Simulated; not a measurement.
GdMg3 (AuCu3-type structure)

Level of theory: DFT, PBE, scalar-relativistic, collinear spin; plane waves to 420 eV with PAW datasets, 8×8×4 k-mesh, Gaussian smearing of 0.05 eV; PAW files: the program's generated set soft_2.

```
CELL_PARAMETERS angstrom
4.69274 0.00000 4.69274
0.00000 4.69274 4.69274
0.00000 0.00000 9.38548
ATOMIC_POSITIONS crystal
Gd 0.00000 0.00000 0.00000
Mg 0.00000 0.50000 0.00000
Mg 0.50000 0.50000 0.50000
Mg 0.50000 0.00000 0.00000
Gd 0.00000 0.00000 0.50000
Mg 0.00000 0.50000 0.50000
Mg 0.50000 0.50000 0.00000
Mg 0.50000 0.00000 0.50000
```

This is a trial structure; measured cells of the compound in the Crystallography Open Database are in space group Fm-3m.

Magnetic state: antiferromagnetic, site spin moments Gd 7.47, -7.47 μB.

The run above is the reference. The same cell was run again with other input settings; several of them aren't fit for production, so the rows show the settings' effect and aren't properties of the material.

```tsv
keys changed	outcome	ΔE (meV/atom)	P (GPa)	gap on the mesh (eV)	cell moment (μB)	largest force component (eV/Å)	SCF iterations	rough core-seconds	new warnings
none (reference)	converged	0.0	0.0	metal	0.00	0.000	–	–	–
accuracy: "high"; hamiltonian.hubbard: {"sites": [{"species": "Gd", "l": "f", "u_eff": 2.0}], "double_counting": "fll"}; hamiltonian.pseudopotentials: {"kind": "paw", "source": "jth"}	refused	–	–	–	–	–	0	0.1	–
hamiltonian.xc: "pbe" → "rpbe"	converged	–	1.3	metal	0.00	0.000	11	28	–
accuracy: "high"; scf.occupations.width: 0.05 → 0.025	converged	0.1	0.0	metal	0.00	0.000	13	30	–
scf.algorithm: "density_mixing"; basis.ecutrho_ratio: 4 → 8	converged	0.0	0.0	metal	0.00	0.000	11	28	–
```

These changes also left energy (to 0.1 meV/atom), pressure, gap, moment and forces as in the reference: scf.mixing.algorithm: "anderson"; scf.mixing.beta: 0.2; scf.occupations.width: 0.05 → 0.025 | scf.lower_state_search: "off".

ΔE is the energy with the smearing extrapolated to zero. It is left out where the change alters the Hamiltonian or the spin treatment. The varied runs start from atomic densities (corrected by the program's trained start where that serves), with the default search for lower states unless a row changes it, while the reference went on from a saved state, so a magnet may end in another state whatever the setting.

(1) What happens with these changes: hamiltonian.xc: "pbe" → "pbesol"?

Answer:

(1) outcome converged, P (GPa) -1.1, gap on the mesh (eV) metal, cell moment (μB) 0.00, largest force component (eV/Å) 0.000, SCF iterations 11, rough core-seconds 30.

2 further runs (cut off, refused for memory, with changed atoms or starts, or in doubt) are left out.

Of the reference: Without a U the 4f levels of Gd lie too near the Fermi level, so their share of the states there, and what hangs on it, is overstated. For elements this heavy, spin–orbit coupling would shift levels and gaps; it isn't included here. The run wasn't fully tested for a lower electronic state. Site moments are of spin, integrated over atomic spheres.

Hardware for the timed runs behind this: 2 threads of Arm Neoverse V2. The hosts were shared with other jobs. The program was a development build.
